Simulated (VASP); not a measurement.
# CdSe: convergence, core levels, initial state

CdSe, P6_3mc (no. 186), 4 atoms in the cell. PBEsol, core levels, initial state; PAW potentials Cd, Se (PBE set). VASP 6.6.1.

Wanted: core level below the reference within 0.02 eV.

POSCAR:
```
CdSe
1.0
    4.3000000000      0.0000000000      0.0000000000
   -2.1500000000      3.7239092363      0.0000000000
    0.0000000000      0.0000000000      7.0200000000
Cd Se
2 2
Direct
    0.6666666667      0.3333333333      0.5000000000
    0.3333333333      0.6666666667      0.0000000000
    0.6666666667      0.3333333333      0.8850000000
    0.3333333333      0.6666666667      0.3850000000
```

The series start from ENCUT (eV): 450; k mesh: 7 × 7 × 4; EDIFF (eV): 1e-7; PREC: Accurate; LREAL: no; ALGO: Normal. Each series keeps the choices made before it, and each single choice may use up half of a tolerance.

## ENCUT (eV)

| ENCUT (eV) | Core level below the reference, largest deviation (eV) | SCF iterations | Time (s) |
|---|---|---|---|
| 300 | 0.098 | 16 | 5.4 |
| 350 | 0.057 | 16 | 8.1 |
| 450 | 0.007 | 16 | 10 |
| 500 | 0.009 | 16 | 13 |
| 550 | 0.007 | 16 | 16 |
| 700 (reference) | 0.000 | 16 | 24 |

Chosen: 450, the loosest value from which every tighter one stays within half of the tolerance.

## k mesh

| k mesh | Core level below the reference, largest deviation (eV) | SCF iterations | Time (s) |
|---|---|---|---|
| 2 × 2 × 1 | 0.192 | 16 | 5.4 |
| 3 × 3 × 2 | 0.055 | 16 | 5.8 |
| 4 × 4 × 2 | 0.017 | 16 | 6.1 |
| 5 × 5 × 3 | 0.007 | 16 | 7.1 |
| 6 × 6 × 3 | 0.003 | 16 | 7.2 |
| 7 × 7 × 4 | 0.001 | 16 | 10 |
| 9 × 9 × 5 | 0.000 | 16 | 14 |
| 10 × 10 × 6 (reference) | 0.000 | 16 | 18 |

Chosen: 5 × 5 × 3.

## EDIFF (eV)

| EDIFF (eV) | Core level below the reference, largest deviation (eV) | SCF iterations | Time (s) |
|---|---|---|---|
| 0.0001 | 0.003 | 10 | 4.7 |
| 1e-5 | 0.003 | 13 | 5.5 |
| 1e-6 | 0.000 | 14 | 5.8 |
| 1e-7 | 0.000 | 16 | 7.1 |
| 1e-8 (reference) | 0.000 | 17 | 7.4 |

Chosen: 0.0001.

## PREC

| PREC | Core level below the reference, largest deviation (eV) | SCF iterations | Time (s) |
|---|---|---|---|
| Accurate | 0.000 | 10 | 4.7 |
| Normal | 0.000 | 10 | 2.9 |

Chosen: Accurate; Normal would be accurate enough too and is faster here.

## LREAL

| LREAL | Core level below the reference, largest deviation (eV) | SCF iterations | Time (s) |
|---|---|---|---|
| no | 0.000 | 10 | 4.7 |
| Auto | 0.000 | 10 | 5.2 |

Chosen: no; no other choice that stays within half of the tolerance saves 30 % of the time.

## ALGO

| ALGO | Core level below the reference, largest deviation (eV) | SCF iterations | Time (s) |
|---|---|---|---|
| Normal | 0.000 | 10 | 4.7 |
| Fast | 0.008 | 11 | 4.4 |
| All | 0.003 | 12 | 7.8 |

Chosen: Normal.

## All choices together

| Input | Core level below the reference, largest deviation (eV) | Time (s) |
|---|---|---|
| defaults, on a 6 × 6 × 3 mesh (naive) | 0.029 | 2.0 |
| chosen settings | 0.003 | 4.7 |
| reference settings throughout | 0.000 | 57 |

The tolerance is met.

Values of the reference run: Core level below the reference: 389.3, 389.3, 46.54, 46.54 eV below the valence top.

## The input

INCAR:
```
SYSTEM = CdSe
GGA = PS ; PREC = Accurate
ENCUT = 450 ; EDIFF = 1E-4
LREAL = .False. ; LASPH = .True.
ALGO = Normal ; NELM = 120
LWAVE = .False. ; LCHARG = .False.
ISMEAR = 0 ; SIGMA = 0.02
ICORELEVEL = 1 ; KPAR = 4
```

KPOINTS:
```
Automatic mesh
0
Gamma
  5 5 3
  0 0 0
```

Commands:
```
cat potpaw_PBE.64/Cd/POTCAR potpaw_PBE.64/Se/POTCAR > POTCAR
mpirun -np 4 vasp_std > vasp.out
```

Limits: Levels are depths of Cd 3d, Se 3d below the valence top.

The chosen input took VASP 6.6.1 4.7 s on 4 cores (Intel Xeon 6975P-C (Granite Rapids)), a shared host.
